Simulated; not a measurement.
Ca, omega (AlB2-type): geometry optimisation

All numbers below come from an electronic-structure code, DFT, BLYP, plane waves (420 eV) with PAW, scalar-relativistic. (PAW data from PBE, frozen cores regenerated.)

k-point mesh 6×6×8, Fermi-Dirac smearing 0.1 eV, no spin polarisation. Cell and atoms relax.

Starting structure:

```yaml
crystal:
  lattice:
    - [6.2706255792, 0.0, 0.0]
    - [-3.1353127896, 5.4305210492, 0.0]
    - [0.0, 0.0, 3.8438934801]
  atoms:
    - { symbol: Ca, position: [0.0, 0.0, 0.0] }
    - { symbol: Ca, position: [0.3333333333, 0.6666666667, 0.5] }
    - { symbol: Ca, position: [0.6666666667, 0.3333333333, 0.5] }
hamiltonian:
  xc: blyp
  pseudopotentials:
    kind: paw
    paw:
      Ca: "pseudopotentials/Ca.paw"
basis:
  ecutwfc: 420
  fft_grid_basis: typed
kpoints:
  mp_grid: { grid: [6, 6, 8], shift: [0, 0, 0] }
magnetization:
  spin_polarized: false
scf:
  occupations: { method: fermi_dirac, width: 0.1 }
relax:
  max_steps: 60
  f_tol: 0.01
  cell: {}
```

Q: The pressure at the start is -0.1 GPa. By how much does the volume change?

A: From 43.63 to 43.13 Å³ per atom, -1.2 %. The final cell has a = 6.295 Å, c = 3.770 Å (c/a = 0.599).

Q: How much energy does the relaxation gain?

A: 1.4 meV per atom.

Path of the relaxation (the plane waves are chosen anew near the end, which can shift the energy a little):

```csv
step,E − E(final) (meV/atom),V (Å³/atom),P (GPa),max force (eV/Å)
0,1.42,43.632,-0.14,0.000
1,0.55,43.432,-0.09,0.000
2,-0.01,43.128,0.00,0.000
3,0.00,43.128,0.00,0.000
```

Time and hardware: the BLYP relaxation behind this (3 atoms in its input) took 10 s on 2 threads of Arm Neoverse V1. Launch command: `dft run input.yaml --threads 2 --pin off --max-ram 5120MiB --backend cpu --events-out ev --progress --plain --runs-dir out`. The host was shared, and the program was a development build.
